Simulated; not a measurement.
Theory: DFT PBE, scalar-relativistic, plane waves, PAW. All cells share a 420 eV cutoff and Γ-centred k meshes spaced about 0.3 Å⁻¹ or finer (0.25 for metals, 2π included). No spin polarisation.

Relaxed forms of InGaSeS4:

Cell 1.

```
In Ga Se S
1.0
     3.88607    0.00000    0.00000
     0.00115    6.70995    0.00000
     0.53262    0.37856   15.53067
In Ga Se S
2 2 2 8
Direct
  0.48629 0.15784 0.90024
  0.98627 0.65723 0.89918
  0.01972 0.00286 0.65162
  0.51999 0.50197 0.65134
  0.52964 0.17285 0.57960
  0.02968 0.67317 0.58000
  0.98537 0.89564 0.34085
  0.48615 0.60420 0.33600
  0.00273 0.91057 0.21869
  0.50257 0.62567 0.21396
  0.00050 0.99655 0.79507
  0.50055 0.49609 0.79473
  0.97535 0.31984 0.97950
  0.47521 0.81885 0.97922
```

Cell 2.

```
In Ga Se S
1.0
     3.80662    0.00000    0.00000
    -1.90331    3.29663    0.00000
     0.00000    0.00000   15.90410
In Ga Se S
1 1 1 4
Direct
  0.00000 0.00000 0.10286
  0.33333 0.66667 0.34639
  0.00000 0.00000 0.41842
  0.33333 0.66667 0.66154
  0.33333 0.66667 0.78129
  0.33333 0.66667 0.20661
  0.66667 0.33333 0.02290
```

Cell 3.

```
In Ga Se S
1.0
    -3.10069    3.10069    4.62586
     3.10069   -3.10069    4.62586
     3.10069    3.10069   -4.62586
In Ga Se S
1 1 1 4
Cartesian
  0.0000 3.1007 2.3129
  0.0000 0.0000 0.0000
  0.0000 0.0000 4.6259
  1.4391 1.4345 1.1073
  1.6616 1.6662 5.7331
  1.4345 4.7623 -1.1073
  1.6662 -1.6616 3.5186
```

Their energies and Kohn–Sham gaps, in order of energy:

```json
{"row": "a", "ΔE (meV/atom)": "0", "gap on mesh (eV)": "0.87"}
{"row": "b", "ΔE (meV/atom)": "106", "gap on mesh (eV)": "none"}
{"row": "c", "ΔE (meV/atom)": "199", "gap on mesh (eV)": "0.51"}
```

Task: Which row belongs to which cell?

Result: Row a is cell 1, row b is cell 2, row c is cell 3. Counting S or Se atoms around Ga and In (for each partner element, those within 1.25 times its shortest distance or 1.15 times the sum of covalent radii, where it is the nearest in units of that sum or under 1.3): cell 1 (P1, 28.9 Å³/atom) has In 6, Ga 4 and S–S pairs (shortest 1.90 Å); cell 2 (P3m1, 28.5 Å³/atom) has In 6, Ga 4 and S–S pairs (shortest 1.90 Å); cell 3 (I-4, 25.4 Å³/atom) has In 4, Ga 4.

Gaps are read on each cell's k mesh and can be smaller between its points; Kohn–Sham gaps at this level usually fall short of measured ones, and a small gap can close altogether. Weakly bound directions are ill-defined at this level, which has no dispersion term (P1, P3m1), and this can change margins and order among such cells. Cell 2 has imaginary phonons (to 142i cm⁻¹), so it is a saddle point at this level. A kick in its own cell came back all the same. With atoms moved at random, cell 1 came back. Cell 3 had no clear such test and can be a saddle point.

Wall time of the runs, where recorded: PBE cell relaxation (3 runs, 7 to 14 atoms), 3.4 to 5.8 min each on 1 to 4 threads; PBE phonon run, 17 min on 3 threads. They ran on Arm Neoverse V1. Launch command of the longest: `dft run input.yaml --threads 3 --pin off --max-ram 7680MiB --backend cpu --events-out ev --progress --plain --runs-dir out`. Each time covers all that its run computed. The hosts were shared, and the program was a development build.
